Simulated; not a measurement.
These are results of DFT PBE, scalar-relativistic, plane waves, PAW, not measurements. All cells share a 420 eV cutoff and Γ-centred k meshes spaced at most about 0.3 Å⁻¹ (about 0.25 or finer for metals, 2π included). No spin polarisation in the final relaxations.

These are static total energies at zero pressure. All come from trial cells, and lower structures may exist.

Task: Which of these relaxed structures of Zr3SeS2 is the lowest in energy?
A.

```cif
data_structure
_symmetry_space_group_name_H-M 'Cmmm'
_symmetry_Int_Tables_number 65
_cell_length_a 6.2378
_cell_length_b 11.3297
_cell_length_c 3.8532
_cell_angle_alpha 90.000
_cell_angle_beta 90.000
_cell_angle_gamma 90.000
_cell_volume 272.31
loop_
_atom_site_label
_atom_site_type_symbol
_atom_site_symmetry_multiplicity
_atom_site_Wyckoff_symbol
_atom_site_fract_x
_atom_site_fract_y
_atom_site_fract_z
_atom_site_occupancy
Zr1 Zr 4 e 0.25000 0.25000 0.00000 1
Zr2 Zr 2 c 0.50000 0.00000 0.50000 1
Se1 Se 2 d 0.00000 0.00000 0.50000 1
S1 S 4 j 0.50000 0.21858 0.50000 1
```

B.

```cif
data_structure
_symmetry_space_group_name_H-M 'P6/mmm'
_symmetry_Int_Tables_number 191
_cell_length_a 6.3632
_cell_length_b 6.3632
_cell_length_c 3.6024
_cell_angle_alpha 90.000
_cell_angle_beta 90.000
_cell_angle_gamma 120.000
_cell_volume 126.32
loop_
_atom_site_label
_atom_site_type_symbol
_atom_site_symmetry_multiplicity
_atom_site_Wyckoff_symbol
_atom_site_fract_x
_atom_site_fract_y
_atom_site_fract_z
_atom_site_occupancy
Zr1 Zr 3 g 0.50000 0.00000 0.50000 1
Se1 Se 1 a 0.00000 0.00000 0.00000 1
S1 S 2 c 0.66667 0.33333 0.00000 1
```

C.

```cif
data_structure
_symmetry_space_group_name_H-M 'P-6m2'
_symmetry_Int_Tables_number 187
_cell_length_a 3.5126
_cell_length_b 3.5126
_cell_length_c 10.4595
_cell_angle_alpha 90.000
_cell_angle_beta 90.000
_cell_angle_gamma 120.000
_cell_volume 111.76
loop_
_atom_site_label
_atom_site_type_symbol
_atom_site_symmetry_multiplicity
_atom_site_Wyckoff_symbol
_atom_site_fract_x
_atom_site_fract_y
_atom_site_fract_z
_atom_site_occupancy
Zr1 Zr 2 i 0.66667 0.33333 0.17777 1
Zr2 Zr 1 b 0.00000 0.00000 0.50000 1
Se1 Se 1 a 0.00000 0.00000 0.00000 1
S1 S 2 h 0.33333 0.66667 0.34066 1
```

D.

```cif
data_structure
_symmetry_space_group_name_H-M 'P4/mmm'
_symmetry_Int_Tables_number 123
_cell_length_a 3.2695
_cell_length_b 3.2695
_cell_length_c 9.8177
_cell_angle_alpha 90.000
_cell_angle_beta 90.000
_cell_angle_gamma 90.000
_cell_volume 104.95
loop_
_atom_site_label
_atom_site_type_symbol
_atom_site_symmetry_multiplicity
_atom_site_Wyckoff_symbol
_atom_site_fract_x
_atom_site_fract_y
_atom_site_fract_z
_atom_site_occupancy
Zr1 Zr 2 h 0.50000 0.50000 0.17310 1
Zr2 Zr 1 d 0.50000 0.50000 0.50000 1
Se1 Se 1 a 0.00000 0.00000 0.00000 1
S1 S 2 g 0.00000 0.00000 0.33616 1
```

Result: C. It has space group P-6m2 (No. 187); the next, D, with Se and S ordered on caesium chloride sites, space group P4/mmm (No. 123), lies 103 meV/atom higher. Counting S or Se atoms around Zr (for each partner element, those within 1.25 times its shortest distance or 1.15 times the sum of covalent radii, where it is the nearest in units of that sum or under 1.3), the lowest has Zr 6 and the next has Zr 8.

With atoms moved at random, P-6m2 came back. Other cells relaxed within their symmetry can be saddle points. Some types were kept out of the candidates beforehand, so the set may lack a known form.

Time and hardware: 4 of the runs behind this (PBE cell relaxation; inputs of 6 atoms) took 52 s to 2.8 min of wall time each, on one thread of Arm Neoverse V2. Launch command: `dft run input.yaml --threads 1 --pin off --max-ram 2560MiB --backend cpu --events-out ev --progress --plain --runs-dir out`. The hosts were shared, so the times are rough. The program was a development build.
